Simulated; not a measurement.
Q: Write an input for a single-point calculation of LaPb3 with PBE (scalar-relativistic), a cutoff of 420 eV (density cutoff 4 times that), a Γ-centred 8×8×8 mesh and Gaussian smearing of 0.05 eV, without spin polarisation. Forces, stress and eigenvalues are wanted. The structure:
```
CELL_PARAMETERS angstrom
4.9222976027 0.0000000000 0.0000000000
0.0000000000 4.9222976027 0.0000000000
0.0000000000 0.0000000000 4.9222976027
ATOMIC_POSITIONS crystal
La 0.0000000000 0.0000000000 0.0000000000
Pb 0.0000000000 0.5000000000 0.5000000000
Pb 0.5000000000 0.5000000000 0.0000000000
Pb 0.5000000000 0.0000000000 0.5000000000
```

A: 
```yaml
crystal:
  lattice:
    - [4.9222976027, 0.0, 0.0]
    - [0.0, 4.9222976027, 0.0]
    - [0.0, 0.0, 4.9222976027]
  atoms:
    - { symbol: La, position: [0.0, 0.0, 0.0] }
    - { symbol: Pb, position: [0.0, 0.5, 0.5] }
    - { symbol: Pb, position: [0.5, 0.5, 0.0] }
    - { symbol: Pb, position: [0.5, 0.0, 0.5] }
basis:
  ecutwfc: 420
  ecutrho_ratio: 4
kpoints:
  mp_grid: { grid: [8, 8, 8] }
hamiltonian:
  xc: pbe
scf:
  occupations: { method: gaussian, width: 0.05 }
output:
  forces: true
  stress: true
  eigenvalues: true
```

Launched as:
```sh
dft run input.yaml --threads 2 --pin off --max-ram 2662MiB --backend cpu --events-out ev --progress --plain --runs-dir out
```

Run as written, it has 53 valence electrons, 2325 plane waves at Γ, 48 symmetry operations and 35 irreducible k-points; it took 6 SCF iterations in all. Run time: 3.9 s on 2 threads of Intel(R) Xeon(R) Platinum 8259CL CPU @ 2.50GHz (Skylake/Cascade Lake) (shared host), peak memory 0.51 GiB.

The compound is reported in the structure type of the start.
